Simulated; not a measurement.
Crystals in the CsCl structure, computed with PBE (plane-wave DFT, scalar-relativistic, harmonic phonons, no LO–TO term at Γ; fixed occupations; no spin; PAW, where unfrozen means all-electron datasets; each on its own modest k mesh, which can be coarse for ε∞).

| crystal | cell | k mesh | potentials | phonons by | Å³/atom | top Γ mode (cm⁻¹) | lowest mode at q = [0.5, 0.5, 0.5] (cm⁻¹) | top mode at q = [0.5, 0.5, 0.5] (cm⁻¹) | mean ε∞ | mean Born charge of the element in brackets (e) |
| --- | --- | --- | --- | --- | --- | --- | --- | --- | --- | --- |
| CsCl [Cs] | relaxed | 4×4×4 | unfrozen PAW | linear response | 37.22 | 74 | 56 | 105 | 2.74 | 1.32 |
| CsI [Cs] | relaxed | 4×4×4 | unfrozen PAW | linear response | 50.88 | ? | ? | ? | ? | ? |
| CsAu [Cs] | relaxed | 4×4×4 | unfrozen PAW | linear response | 42.01 | 45 | 29 | 53 | 4.71 | 1.28 |
| TlCl [Tl] | relaxed | 4×4×4 | unfrozen PAW | linear response | 29.75 | 4 | 39 | 117 | 4.92 | 1.98 |

Question: Estimate the entries marked ?.

Answer: CsI: top Γ mode (cm⁻¹) 46, lowest mode at q = [0.5, 0.5, 0.5] (cm⁻¹) 46, top mode at q = [0.5, 0.5, 0.5] (cm⁻¹) 51, mean ε∞ 3.18, mean Born charge of the element in brackets (e) 1.33.
